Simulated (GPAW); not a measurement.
# GaAs (Amm2) in GPAW: settings compared

The runs below take GaAs through relaxation of cell and atoms, single point, with PBE+D4, PBE.

Program: GPAW 26.7.0. These are calculated values, not measurements. Logs are shortened: lines on timing, memory, paths and dates and some standing lists are left out, and cuts for length are marked. The log counts tension as positive stress, the text compression.

### Step 1. The crystal as given

It takes space group Amm2 (No. 38, orthorhombic). The conventional cell has a = 5.456 Å, b = 4.909 Å, c = 4.154 Å, α = 90.00°, β = 90.00°, γ = 90.00°. Ga (site symmetry mm2) is surrounded by 1 As at 1.84 Å. Around As (site symmetry mm2) lie 1 Ga at 1.84 Å.

The cell was built by a generator and needn't be a form met in nature.

### Step 2. Relaxation of cell and atoms, PBE+D4

Input file run.py:

```python
from ase.calculators.mixing import SumCalculator
from ase.filters import FrechetCellFilter
from ase.io import read, write
from ase.optimize import BFGS
from dftd4.ase import DFTD4
from gpaw import GPAW, PW

atoms = read('GaAs.xyz')

calc = GPAW(mode=PW(600),
            xc='PBE',
            kpts={'size': (5, 8, 8), 'gamma': True},
            occupations={'name': 'fermi-dirac', 'width': 0.05},
            nbands=11,
            convergence={'density': 1e-05, 'forces': 0.0001},
            maxiter=150,
            txt='gpaw.txt')
atoms.calc = SumCalculator([calc, DFTD4(method='pbe')])
opt = BFGS(FrechetCellFilter(atoms), trajectory='relax.traj', logfile='-')
done = opt.run(fmax=0.02, steps=60)
calc.write('gs.gpw')
write('result.traj', atoms)
print('Converged:', done)
print('Cell:', atoms.cell.cellpar().round(4))
print('Volume:', round(atoms.get_volume(), 4))
print(atoms.get_scaled_positions().round(5))
```

Input file GaAs.xyz:

```xyz
2
Lattice="5.4563277200 0.0000000000 0.0000000000 0.0000000000 2.4542578700 2.0771624700 0.0000000000 -2.4542578700 2.0771624700" Properties=species:S:1:pos:R:3 pbc="T T T"
Ga     0.0000000000      0.0000000000      0.5733236787
As     0.0000000000      0.0000000000      2.8843477643
```

Potentials or basis: GPAW PAW data sets (gpaw-data 1.2.1), pw.

Started as:

```sh
> OMP_NUM_THREADS=1 python run.py
```

gpaw.txt:

```text
__  _  _
 | _ |_)|_||  |
 |__||  | ||/\| - 26.7.0

Input parameters:
  mode=PW(ecut=600.0),
  convergence={'density': 1e-05, 'forces': 0.0001},
  kpts=MonkhorstPack(size=(5, 8, 8), gamma=True),
  maxiter=150,
  nbands=11,
  occupations=Occupations(name='fermi-dirac', width=0.05),
  xc=XC(name='PBE')

Diagonalizing LCAO Hamiltonian
Converting LCAO to pw mode

       As

       Ga

Atoms  # Å, Bohr magnetons
|   | symbol |        x |        y |        z |    initial magnetic moments |
|---|--------|----------|----------|----------|-----------------------------|
| 0 |     Ga | 0.000000 | 0.000000 | 0.573324 | ( 0.0000,  0.0000,  0.0000) |
| 1 |     As | 0.000000 | 0.000000 | 2.884348 | ( 0.0000,  0.0000,  0.0000) |

Unit cell  # Å
| periodic |        x |         y |        z |  lengths |    angles |
|----------|----------|-----------|----------|----------|-----------|
|      yes | 5.456328 |  0.000000 | 0.000000 | 5.456328 | 99.514150 |
|      yes | 0.000000 |  2.454258 | 2.077162 | 3.215274 | 90.000000 |
|      yes | 0.000000 | -2.454258 | 2.077162 | 3.215274 | 90.000000 |

Number of symmetries: 4
Symmetry operations  # r_c * U_cc + t_c -> r_c
|   | kind |            matrix            |
|---|------|------------------------------|
| 0 |  E   |  1, 0, 0,  0, 1, 0,  0, 0, 1 |
| 1 |  σ   |  1, 0, 0,  0, 0, 1,  0, 1, 0 |
| 2 |  σ   | -1, 0, 0,  0, 1, 0,  0, 0, 1 |
| 3 |  C2  | -1, 0, 0,  0, 0, 1,  0, 1, 0 |
[... 181 lines left out ...]
No gap
No difference between direct/indirect transitions

Stress tensor  # eV/Ang^3
|        x |         y |         z |
|----------|-----------|-----------|
| 0.000023 |  0.000000 |  0.000000 |
| 0.000000 | -0.146787 |  0.000000 |
| 0.000000 |  0.000000 | -0.635059 |

Forces  # eV/Ang
|       x |        y |         z |
|---------|----------|-----------|
| 0.00000 |  0.00000 |  13.58893 |  # Ga   0
| 0.00000 | -0.00000 | -13.58893 |  # As   1

Interpolating wave functions to new cell

       As

       Ga

Atoms  # Å, Bohr magnetons
|   | symbol |        x |         y |        z |    initial magnetic moments |
|---|--------|----------|-----------|----------|-----------------------------|
| 0 |     Ga | 0.000000 |  0.000000 | 0.806725 | ( 0.0000,  0.0000,  0.0000) |
| 1 |     As | 0.000000 | -0.000000 | 3.014593 | ( 0.0000,  0.0000,  0.0000) |

Unit cell  # Å
| periodic |         x |         y |        z |  lengths |    angles |
|----------|-----------|-----------|----------|----------|-----------|
|      yes |  5.447804 | -0.000000 | 0.000000 | 5.447804 | 95.068771 |
|      yes | -0.000000 |  2.508250 | 2.295620 | 3.400174 | 90.000000 |
|      yes |  0.000000 | -2.508250 | 2.295620 | 3.400174 | 90.000000 |

Number of symmetries: 4
Symmetry operations  # r_c * U_cc + t_c -> r_c
|   | kind |            matrix            |
|---|------|------------------------------|
| 0 |  E   |  1, 0, 0,  0, 1, 0,  0, 0, 1 |
| 1 |  σ   |  1, 0, 0,  0, 0, 1,  0, 1, 0 |
| 2 |  σ   | -1, 0, 0,  0, 1, 0,  0, 0, 1 |
| 3 |  C2  | -1, 0, 0,  0, 0, 1,  0, 1, 0 |

BZ-sampling:
  Number of BZ points: 320
  Number of IBZ points: 63

  Monkhorst-Pack size: [5, 8, 8]
  Monkhorst-Pack shift: [0.0, 0.0625, 0.0625]
[... 399 lines left out ...]
No gap
No difference between direct/indirect transitions

Stress tensor  # eV/Ang^3
|        x |         y |         z |
|----------|-----------|-----------|
| 0.000332 |  0.000000 |  0.000000 |
| 0.000000 | -0.017479 | -0.000000 |
| 0.000000 | -0.000000 | -0.081453 |

Forces  # eV/Ang
|        x |       y |        z |
|----------|---------|----------|
| -0.00000 | 0.00000 | -0.49613 |  # Ga   0
|  0.00000 | 0.00000 |  0.49613 |  # As   1

Interpolating wave functions to new cell

       As

       Ga

Atoms  # Å, Bohr magnetons
|   | symbol |         x |        y |        z |    initial magnetic moments |
|---|--------|-----------|----------|----------|-----------------------------|
| 0 |     Ga |  0.000000 | 0.000000 | 0.837395 | ( 0.0000,  0.0000,  0.0000) |
| 1 |     As | -0.000000 | 0.000000 | 3.317421 | ( 0.0000,  0.0000,  0.0000) |

Unit cell  # Å
| periodic |        x |         y |        z |  lengths |    angles |
|----------|----------|-----------|----------|----------|-----------|
|      yes | 5.418875 | -0.000000 | 0.000000 | 5.418875 | 91.088525 |
|      yes | 0.000000 |  2.543840 | 2.495965 | 3.563841 | 90.000000 |
|      yes | 0.000000 | -2.543840 | 2.495965 | 3.563841 | 90.000000 |
[... 199 lines left out ...]
Forces  # eV/Ang
|        x |        y |        z |
|----------|----------|----------|
| -0.00000 | -0.00000 | -0.11234 |  # Ga   0
|  0.00000 |  0.00000 |  0.11233 |  # As   1

Interpolating wave functions to new cell

       As

       Ga

Atoms  # Å, Bohr magnetons
|   | symbol |         x |         y |        z |    initial magnetic moments |
|---|--------|-----------|-----------|----------|-----------------------------|
| 0 |     Ga |  0.000000 | -0.000000 | 0.847032 | ( 0.0000,  0.0000,  0.0000) |
| 1 |     As | -0.000000 | -0.000000 | 3.384714 | ( 0.0000,  0.0000,  0.0000) |

Unit cell  # Å
| periodic |        x |         y |         z |  lengths |    angles |
|----------|----------|-----------|-----------|----------|-----------|
|      yes | 5.400384 |  0.000000 | -0.000000 | 5.400384 | 90.204890 |
|      yes | 0.000000 |  2.551287 |  2.542180 | 3.601631 | 90.000000 |
|      yes | 0.000000 | -2.551287 |  2.542180 | 3.601631 | 90.000000 |

Number of symmetries: 4
Symmetry operations  # r_c * U_cc + t_c -> r_c
|   | kind |            matrix            |
|---|------|------------------------------|
| 0 |  E   |  1, 0, 0,  0, 1, 0,  0, 0, 1 |
| 1 |  σ   |  1, 0, 0,  0, 0, 1,  0, 1, 0 |
| 2 |  σ   | -1, 0, 0,  0, 1, 0,  0, 0, 1 |
| 3 |  C2  | -1, 0, 0,  0, 0, 1,  0, 1, 0 |
[... 190 lines left out ...]
Forces  # eV/Ang
|        x |        y |        z |
|----------|----------|----------|
| -0.00000 |  0.00000 | -0.02302 |  # Ga   0
|  0.00000 | -0.00000 |  0.02301 |  # As   1

Interpolating wave functions to new cell

       As

       Ga

Atoms  # Å, Bohr magnetons
|   | symbol |         x |         y |        z |    initial magnetic moments |
|---|--------|-----------|-----------|----------|-----------------------------|
| 0 |     Ga |  0.000000 | -0.000000 | 0.848451 | ( 0.0000,  0.0000,  0.0000) |
| 1 |     As | -0.000000 | -0.000000 | 3.396450 | ( 0.0000,  0.0000,  0.0000) |

Unit cell  # Å
| periodic |        x |         y |         z |  lengths |    angles |
|----------|----------|-----------|-----------|----------|-----------|
|      yes | 5.387407 | -0.000000 | -0.000000 | 5.387407 | 90.033022 |
|      yes | 0.000000 |  2.551553 |  2.550083 | 3.607401 | 90.000000 |
|      yes | 0.000000 | -2.551553 |  2.550083 | 3.607401 | 90.000000 |

Number of symmetries: 4
Symmetry operations  # r_c * U_cc + t_c -> r_c
|   | kind |            matrix            |
|---|------|------------------------------|
| 0 |  E   |  1, 0, 0,  0, 1, 0,  0, 0, 1 |
| 1 |  σ   |  1, 0, 0,  0, 0, 1,  0, 1, 0 |
| 2 |  σ   | -1, 0, 0,  0, 1, 0,  0, 0, 1 |
| 3 |  C2  | -1, 0, 0,  0, 0, 1,  0, 1, 0 |
[... 179 lines left out ...]
No gap
No difference between direct/indirect transitions

Stress tensor  # eV/Ang^3
|        x |         y |         z |
|----------|-----------|-----------|
| 0.000546 |  0.000000 |  0.000000 |
| 0.000000 | -0.005621 | -0.000000 |
| 0.000000 | -0.000000 | -0.006139 |

Forces  # eV/Ang
|        x |       y |        z |
|----------|---------|----------|
| -0.00000 | 0.00000 | -0.01004 |  # Ga   0
|  0.00000 | 0.00000 |  0.01004 |  # As   1

Interpolating wave functions to new cell

       As

       Ga

Atoms  # Å, Bohr magnetons
|   | symbol |         x |        y |        z |    initial magnetic moments |
|---|--------|-----------|----------|----------|-----------------------------|
| 0 |     Ga |  0.000000 | 0.000000 | 0.850045 | ( 0.0000,  0.0000,  0.0000) |
| 1 |     As | -0.000000 | 0.000000 | 3.414333 | ( 0.0000,  0.0000,  0.0000) |

Unit cell  # Å
| periodic |        x |         y |        z |  lengths |    angles |
|----------|----------|-----------|----------|----------|-----------|
|      yes | 5.346681 |  0.000000 | 0.000000 | 5.346681 | 89.741322 |
|      yes | 0.000000 |  2.550244 | 2.561784 | 3.614758 | 90.000000 |
|      yes | 0.000000 | -2.550244 | 2.561784 | 3.614758 | 90.000000 |
[... 3301 lines left out ...]
Fermi level: 6.211
Eigenvalues  # (at kpt = [0.000, 0.000, 0.000])
| band index |      eig [eV] | occ [0-2] |
|------------|---------------|-----------|
|          0 |        -7.411 |     2.000 |
|          1 |         0.714 |     2.000 |
|          2 |         2.582 |     2.000 |
|          3 |         3.612 |     2.000 |
|          4 |         9.091 |     0.000 |
|          5 |        10.497 |     0.000 |
|          6 |        13.578 |     0.000 |
|          7 |        13.954 |     0.000 |
|          8 |        14.193 |     0.000 |
|          9 |        17.024 |     0.000 |
|         10 |        19.473 |     0.000 |

No gap
No difference between direct/indirect transitions

Stress tensor  # eV/Ang^3
|         x |         y |        z |
|-----------|-----------|----------|
| -0.014227 |  0.000000 | 0.000000 |
|  0.000000 | -0.019186 | 0.000000 |
|  0.000000 |  0.000000 | 0.003918 |

Forces  # eV/Ang
|        x |        y |        z |
|----------|----------|----------|
|  0.00000 |  0.00000 |  0.12598 |  # Ga   0
| -0.00000 | -0.00000 | -0.12598 |  # As   1

Interpolating wave functions to new cell

       As

       Ga

Atoms  # Å, Bohr magnetons
|   | symbol |        x |        y |        z |    initial magnetic moments |
|---|--------|----------|----------|----------|-----------------------------|
| 0 |     Ga | 0.000000 | 0.000000 | 0.862306 | ( 0.0000,  0.0000,  0.0000) |
| 1 |     As | 0.000000 | 0.000000 | 4.072536 | ( 0.0000,  0.0000,  0.0000) |
[... 8 lines left out ...]
Number of symmetries: 4
Symmetry operations  # r_c * U_cc + t_c -> r_c
|   | kind |            matrix            |
|---|------|------------------------------|
| 0 |  E   |  1, 0, 0,  0, 1, 0,  0, 0, 1 |
| 1 |  σ   |  1, 0, 0,  0, 0, 1,  0, 1, 0 |
| 2 |  σ   | -1, 0, 0,  0, 1, 0,  0, 0, 1 |
| 3 |  C2  | -1, 0, 0,  0, 0, 1,  0, 1, 0 |

BZ-sampling:
  Number of BZ points: 320
  Number of IBZ points: 63

  Monkhorst-Pack size: [5, 8, 8]
  Monkhorst-Pack 
[... cut ...]
   0 |        -7.122 |     2.000 |
|          1 |         1.343 |     2.000 |
|          2 |         3.343 |     2.000 |
|          3 |         3.688 |     2.000 |
|          4 |         9.781 |     0.000 |
|          5 |        12.329 |     0.000 |
|          6 |        13.379 |     0.000 |
|          7 |        14.199 |     0.000 |
|          8 |        15.920 |     0.000 |
|          9 |        17.018 |     0.000 |
|         10 |        20.033 |     0.000 |

No gap
No difference between direct/indirect transitions

Stress tensor  # eV/Ang^3
|         x |         y |         z |
|-----------|-----------|-----------|
| -0.027564 |  0.000000 |  0.000000 |
|  0.000000 | -0.015888 |  0.000000 |
|  0.000000 |  0.000000 | -0.013589 |
[... 1549 lines left out ...]
Stress tensor  # eV/Ang^3
|         x |         y |         z |
|-----------|-----------|-----------|
| -0.022715 |  0.000000 |  0.000000 |
|  0.000000 | -0.022420 |  0.000000 |
|  0.000000 |  0.000000 | -0.023835 |

Forces  # eV/Ang
|        x |        y |        z |
|----------|----------|----------|
|  0.00000 |  0.00000 |  0.00253 |  # Ga   0
| -0.00000 | -0.00000 | -0.00253 |  # As   1

# Writing to gs.gpw (mode='')
```

Wall time 7.2 min (1 thread of Arm Neoverse V2, shared host); peak memory 0.34 GiB.

Results:

```
Free energy                            : -8.3798 eV
Relaxed volume                         : 19.13 Å³/atom
Relaxed cell                           : a = 2.558 Å, b = 3.868 Å, c = 3.868 Å, α = 90.15°, β = 90.00°, γ = 90.00°
Space group after relaxing (to 0.05 Å) : P4/mmm (No. 123)
Energy gained by relaxing              : 2359.0 meV/atom
Ionic steps                            : 33
Pressure after relaxing                : -0.1 GPa
Band gap on the k mesh                 : none (metal or under the smearing width)
Dispersion energy per atom             : -0.488 eV
```

Forces on the atoms (eV/Å):
```
Ga   0.000  0.000  0.003
As   0.000  0.000 -0.003
```

The path:
```tsv
step	energy change (eV)	largest force (eV/Å)	pressure (GPa)	volume (Å³)
1	0.0000	13.5837	40.03	55.63
2	-3.1896	1.8265	10.39	62.74
3	-3.6165	0.4952	4.04	66.18
4	-3.7490	0.1120	1.05	68.81
5	-3.7677	0.0229	-0.31	70.05
6	-3.7691	0.0100	-0.50	70.11
7	-3.7720	0.0109	-0.74	69.86
8	-3.7789	0.0444	-1.07	68.72
9	-3.7991	0.0962	-1.55	64.68
10	-3.8515	0.1229	-1.91	59.14
11	-3.9344	0.1089	-2.08	54.05
12	-4.0371	0.0285	-2.27	49.44
13	-4.1874	0.0999	-2.23	45.43
14	-4.3223	0.0750	-1.03	41.72
15	-4.4585	0.0821	3.41	38.46
16	-4.4442	0.1844	10.26	36.70
17	-4.5944	0.1234	2.42	38.72
18	-4.6139	0.1097	1.17	39.27
19	-4.6257	0.1095	-0.62	40.14
20	-4.6290	0.1194	-1.12	40.42
21	-4.6362	0.1330	-1.80	40.83
22	-4.6425	0.1352	-2.00	40.92
23	-4.6534	0.1374	-1.88	40.65
24	-4.6755	0.1719	-1.19	39.76
25	-4.6214	0.8402	5.31	36.38
26	-4.7026	0.1935	-0.61	38.88
27	-4.7109	0.1626	-0.20	38.48
28	-4.7162	0.0212	0.68	37.89
29	-4.7173	0.0604	0.10	38.20
30	-4.7177	0.0336	0.12	38.18
31	-4.7178	0.0214	0.07	38.20
32	-4.7179	0.0117	-0.01	38.23
33	-4.7179	0.0025	-0.07	38.26
```

Final structure:
```yaml
crystal:
  lattice:
    - [2.55814, 0.00000, 0.00000]
    - [0.00000, 2.73838, 2.73121]
    - [0.00000, -2.73838, 2.73121]
  atoms:
    - { symbol: Ga, position: [0.00000, 0.16608, 0.16608] }
    - { symbol: As, position: [0.00000, 0.66623, 0.66623] }
```

Caveat: the real-space grid changes only in steps as the cell moves; the volume moved by over 15 % at a fixed basis, so the end points are rough.

### Step 3. Single point, PBE

Input file run.py:

```python
from ase import Atoms
from ase.dft.bandgap import bandgap
from ase.io import write
from ase.units import GPa
from gpaw import GPAW, PW

atoms = Atoms(['Ga', 'As'],
              cell=[[5.45632772, 0.0, 0.0],
                    [0.0, 2.45425787, 2.07716247],
                    [0.0, -2.45425787, 2.07716247]],
              scaled_positions=[[0.0, 0.13800646, 0.13800646],
                                [0.0, 0.69429999, 0.69429999]],
              pbc=True)

calc = GPAW(mode=PW(400),
            xc='PBE',
            kpts={'size': (4, 7, 7), 'gamma': True},
            occupations={'name': 'fermi-dirac', 'width': 0.05},
            nbands=11,
            maxiter=120,
            txt='gpaw.txt')
atoms.calc = calc
energy = atoms.get_potential_energy()
forces = atoms.get_forces()
stress = atoms.get_stress()
calc.write('gs.gpw')
write('result.traj', atoms)
print(f'Energy: {energy:.6f} eV')
print('Forces (eV/A):')
print(forces.round(4))
print('Stress (GPa):', (stress / GPa).round(3))
print('Fermi level:', round(calc.get_fermi_level(), 4), 'eV')
print(f'Gap: {bandgap(calc)[0]:.4f} eV, direct: {bandgap(calc, direct=True)[0]:.4f} eV')
```

Potentials or basis: GPAW PAW data sets (gpaw-data 1.2.1), pw.

Started as:

```sh
> OMP_NUM_THREADS=1 python run.py
```

gpaw.txt:

```text
__  _  _
 | _ |_)|_||  |
 |__||  | ||/\| - 26.7.0

Input parameters:
  mode=PW(ecut=400.0),
  kpts=MonkhorstPack(size=(4, 7, 7), gamma=True),
  maxiter=120,
  nbands=11,
  occupations=Occupations(name='fermi-dirac', width=0.05),
  xc=XC(name='PBE')

Diagonalizing LCAO Hamiltonian
Converting LCAO to pw mode

       As

       Ga

Atoms  # Å, Bohr magnetons
|   | symbol |        x |         y |        z |    initial magnetic moments |
|---|--------|----------|-----------|----------|-----------------------------|
| 0 |     Ga | 0.000000 |  0.000000 | 0.573324 | ( 0.0000,  0.0000,  0.0000) |
| 1 |     As | 0.000000 | -0.000000 | 2.884348 | ( 0.0000,  0.0000,  0.0000) |

Unit cell  # Å
| periodic |        x |         y |        z |  lengths |    angles |
|----------|----------|-----------|----------|----------|-----------|
|      yes | 5.456328 |  0.000000 | 0.000000 | 5.456328 | 99.514150 |
|      yes | 0.000000 |  2.454258 | 2.077162 | 3.215274 | 90.000000 |
|      yes | 0.000000 | -2.454258 | 2.077162 | 3.215274 | 90.000000 |

Number of symmetries: 4
Symmetry operations  # r_c * U_cc + t_c -> r_c
|   | kind |            matrix            |
|---|------|------------------------------|
| 0 |  E   |  1, 0, 0,  0, 1, 0,  0, 0, 1 |
| 1 |  σ   |  1, 0, 0,  0, 0, 1,  0, 1, 0 |
| 2 |  σ   | -1, 0, 0,  0, 1, 0,  0, 0, 1 |
| 3 |  C2  | -1, 0, 0,  0, 0, 1,  0, 1, 0 |

BZ-sampling:
  Number of BZ points: 196
  Number of IBZ points: 48

  Monkhorst-Pack size: [4, 7, 7]
  Monkhorst-Pack shift: [0.125, 0.0, 0.0]

K-points  # in reciprocal-cell coordinates
|     |                                coordinates |     weight |
[... 113 lines left out ...]
  name: PBE with 2 nearest neighbor stencil

convergence criteria:
- Maximum [total energy] change in last 3 cyles: 0.0005 eV / valence electron
- Maximum integral of absolute [dens]ity change: 0.0001 electrons / valence electron
- Maximum integral of absolute [eigenst]ate change: 4e-08 eV^2 / valence electron
maximum number of iterations: 120

SCF iterations
|iter     | |      energy | eigst |  dens |
|---------|-|-------------|-------|-------|
|iter:   1| |   -3.332872 | -0.01 |       |
|iter:   2| |   -3.293504 | -2.09 | -0.91 |
|iter:   3| |   -3.068917 | -1.72 | -0.95 |
|iter:   4| |   -3.068909 | -3.02 | -1.60 |
|iter:   5| |   -3.069608c| -3.72 | -1.94 |
|iter:   6| |   -3.069613c| -5.32 | -2.89 |
|iter:   7| |   -3.069616c| -6.55 | -3.41 |
|iter:   8| |   -3.069616c| -7.74c| -4.08c|

Converged in 8 steps
Energy contributions relative to reference atoms: (reference = -114387.645129)

Energy contributions:
  Kinetic:          95.447917
  Coulomb:         -80.335950
  Zero:              0.131769
  External:          0.000000
  Xc:              -18.310652
  Entropy:          -0.005401
  Spinorbit:         0.000000
  ----------------------------
  Free energy:      -3.072316
  Extrapolated:     -3.069616

dipole moment: (-32.094411, -0.000000, -3.808565)  # |e|*Ang

Fermi level: 3.287
Eigenvalues  # (at kpt = [0.000, 0.000, 0.000])
| band index |      eig [eV] | occ [0-2] |
|------------|---------------|-----------|
|          0 |       -11.369 |     2.000 |
|          1 |        -0.935 |     2.000 |
|          2 |         0.814 |     2.000 |
|          3 |         3.520 |     0.019 |
|          4 |         5.101 |     0.000 |
|          5 |         6.189 |     0.000 |
|          6 |         8.496 |     0.000 |
|          7 |        11.417 |     0.000 |
|          8 |        13.419 |     0.000 |
|          9 |        14.806 |     0.000 |
|         10 |        16.843 |     0.000 |

No gap
No difference between direct/indirect transitions

Forces  # eV/Ang
|       x |        y |         z |
|---------|----------|-----------|
| 0.00000 |  0.00000 |  13.62730 |  # Ga   0
| 0.00000 | -0.00000 | -13.62728 |  # As   1

Stress tensor  # eV/Ang^3
|        x |         y |         z |
|----------|-----------|-----------|
| 0.000033 |  0.000000 |  0.000000 |
| 0.000000 | -0.134311 |  0.000000 |
| 0.000000 |  0.000000 | -0.646122 |

# Writing to gs.gpw (mode='')
```

Run time: 8.9 s. Hardware: 1 thread of Arm Neoverse V1, shared host; peak memory 0.14 GiB.

The run converged, but some of its settings lie outside the range that counts as converged, so its numbers aren't taken as properties of the crystal.

What came out:

* Free energy: -3.0723 eV
* Pressure: 41.7 GPa
* Largest force: 13.627 eV/Å
* Band gap on the k mesh: none (metal or under the smearing width)

Caveat: the cutoff is short for stress and forces, so pressures can be off by a GPa or more; the pressure on the cell as given is tens of GPa; this functional lacks dispersion, which binds the layers, so the pressure and a relaxed spacing across them are unreliable.
